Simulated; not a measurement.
# Fe4N (Pm-3m): equation of state

An exercise on one series of results from a longer session: the logs are not shown, and one member is left open.

Method: DFT LDA, scalar-relativistic, plane waves, PAW.

## Starting point

Symmetry: Pm-3m, No. 221, cubic system. Conventional cell: a = 3.636 Å, b = 3.636 Å, c = 3.636 Å, α = 90.00°, β = 90.00°, γ = 90.00°. Around Fe (site symmetry 4/mmm) lie 2 N at 1.82 Å. Fe (site symmetry m-3m) has 12 Fe at 2.57 Å as nearest neighbours. N (site symmetry m-3m) has 6 Fe at 1.82 Å as nearest neighbours.

Coordinates:

```xyz
5
Lattice="3.6363 0.0000 0.0000 0.0000 3.6363 0.0000 0.0000 0.0000 3.6363" Properties=species:S:1:pos:R:3 pbc="T T T"
Fe    1.8182    0.0000    0.0000
Fe    0.0000    1.8182    0.0000
Fe    0.0000    0.0000    1.8182
Fe    1.8182    1.8182    1.8182
N     0.0000    0.0000    0.0000
```

This cell comes from an earlier session at LDA: 9.617 Å³/atom at -0.13 GPa, on a 10×10×10 mesh.

Volume factors to run: 0.980, 1.020, 0.960, 1.040.

Set-up of the first run:

The input, input.yaml:

```yaml
crystal:
  lattice:
    - [3.6119412315, 0.0, 0.0]
    - [0.0, 3.6119412315, 0.0]
    - [0.0, 0.0, 3.6119412315]
  atoms:
    - { symbol: Fe, position: [0.5, 0.0, 0.0], spin: 1.23 }
    - { symbol: Fe, position: [0.0, 0.5, 0.0], spin: 1.23 }
    - { symbol: Fe, position: [0.0, 0.0, 0.5], spin: 1.23 }
    - { symbol: Fe, position: [0.5, 0.5, 0.5], spin: 3.17 }
    - { symbol: "N", position: [0.0, 0.0, 0.0] }
basis:
  ecutwfc: 420
  ecutrho_ratio: 4
kpoints:
  mp_grid: { grid: [10, 10, 10] }
hamiltonian:
  xc: lda
scf:
  occupations: { method: gaussian, width: 0.05 }
output:
  forces: true
  stress: true
  eigenvalues: true
  populations: true
magnetization:
  spin_polarized: true
```

Run with:

```
dft run input.yaml --threads 2 --pin off --max-ram 5120MiB --backend cpu --events-out ev --progress --plain --runs-dir out
```

Steps of the session up to this table: Volume × 0.980; At 1.020 of the relaxed volume; Scaling the volume by 0.960; Volume × 1.040.

One table of the session follows, with a row left open; its other results are not shown here.

It belongs to the step «The fit». 

```
volume (Å³/atom)  energy (meV/atom)  pressure (GPa)  moment of atom 4 (μB)
           9.232              14.38           11.80                   2.78
           9.424               3.48            5.85                   2.85
           9.617               0.00           -0.13                   2.88
           9.809                  ?               ?                      ?
          10.001              12.55           -9.81                   2.94
```

**Question.** Estimate the row for volume (Å³/atom) = 9.809.

Worked estimate for «energy (meV/atom)». A straight line through the neighbours (9.617, 0.00) and (10.001, 12.55) gives 0.00 + (12.55 − 0.00) × (9.809 − 9.617) / (10.001 − 9.617) = 6.27; a parabola fitted to 3 rows on both sides gives 3.03.

**Answer.** energy (meV/atom): 3.38; pressure (GPa): -5.36; moment of atom 4 (μB): 2.91. In «energy (meV/atom)» the line misses by +2.89 and the parabola by -0.35.

Caveats from the session: Warnings in the runs' records: stability check not made.

Timing: 5 of the runs behind this (inputs of 5 atoms) took 15 to 68 s of wall time each (median 18 s), on 2 threads of Intel Xeon Platinum 8259CL (Skylake/Cascade Lake). The hosts were shared with other jobs. The program was a development build.
